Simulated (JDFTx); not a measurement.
Here is a JDFTx 1.7.0 (patched build) calculation.

MoP.in

```
lattice \
    0.0000000000     4.6784516585     4.6784516585 \
    4.6784516585     0.0000000000     4.6784516585 \
    4.6784516585     4.6784516585     0.0000000000
coords-type Lattice
ion Mo     0.5000000000     0.5000000000     0.5000000000 1
ion P      0.0000000000     0.0000000000     0.0000000000 1

ion-species pseudo/Mo.upf
ion-species pseudo/P.upf
elec-cutoff 40 320
elec-ex-corr gga-PBE
kpoint-folding 9 9 9
elec-smearing Fermi 0.0018374661
elec-n-bands 15
electronic-SCF nIterations 100 energyDiffThreshold 1e-08
electronic-minimize nIterations 30 energyDiffThreshold 1e-7
converge-empty-states yes
forces-output-coords Cartesian
density-of-states Esigma 0.003 \
  Total \
  OrthoOrbital Mo 1 1s \
  OrthoOrbital Mo 1 2s \
  OrthoOrbital Mo 1 p \
  OrthoOrbital Mo 1 d \
  OrthoOrbital P 1 s \
  OrthoOrbital P 1 p

dump-name run.$VAR
dump End Ecomponents EigStats BandEigs Kpoints Forces Stress DOS ElecDensity Dtot KEdensity
```

Potentials or basis: PseudoDojo-SR-PBE-0.5-standard with smoothed tails.

The run is started by

```bash
$ jdftx -c 1 -i MoP.in -o MoP.out
```

(1) What does it give for the pressure?

(2) Predict the band gap on the k mesh.

Answers

(1) 0.3 GPa.

(2) none (metal or under the smearing width).

Caveat: the empty levels aren't tightly converged.

The JDFTx run behind this (2 atoms in its input) needed 59 s (wall time) on one thread of Arm Neoverse V2. The host was shared, so the time is rough.
